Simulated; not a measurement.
## Two states of V2Cl2O

```xyz
5
Lattice="3.5690 0.0033 -0.0119 0.0030 3.2002 -0.0030 -0.0265 -0.0075 8.0112" Properties=species:S:1:pos:R:3 pbc="T T T"
V     0.8773    0.8355    0.8007
V     2.6194    2.4026    7.2222
O     2.6520    0.7920    0.2989
Cl    0.8288    2.3935    2.6605
Cl    2.6172    0.7812    5.3238
```

Level: PBEsol, with U = 7.18 eV and J = 0.78 eV on V d (all-electron-ortho-atomic projectors); 420 eV; 5×6×3 (shifted by 0.5, 0, 0.5 steps) mesh; gaussian occupations (width 0.0243 eV); the program, fixed geometry.

State A: V1 up, V2 up (collinear spin). State B: V1 up, V2 down (collinear spin).

Q: Compare the two self-consistent states.

A: State B is lower by 53.6 meV an atom at zero smearing.

```tsv
state	free energy (meV/atom)	largest moment in a small sphere (μB)	net moment (μB/cell)	gap on mesh (eV)	pressure (GPa)	largest force (eV/Å)
A	53.6	2.09	6.00	0.53	13.7	4.84
B	0.0	1.89	0.00	0.90	13.3	4.51
```

Origin: a cell with a point defect, so it need not be a known compound. Caveats: an odd or shifted mesh can miss the band edges, so this level's true gap may be smaller; atoms or cell far from equilibrium.

Timing: of two timed runs behind this (inputs of 5 atoms), the shorter needed 35 s of wall time and the longer 54 s, on one thread (processor not recorded). The program was a development build.
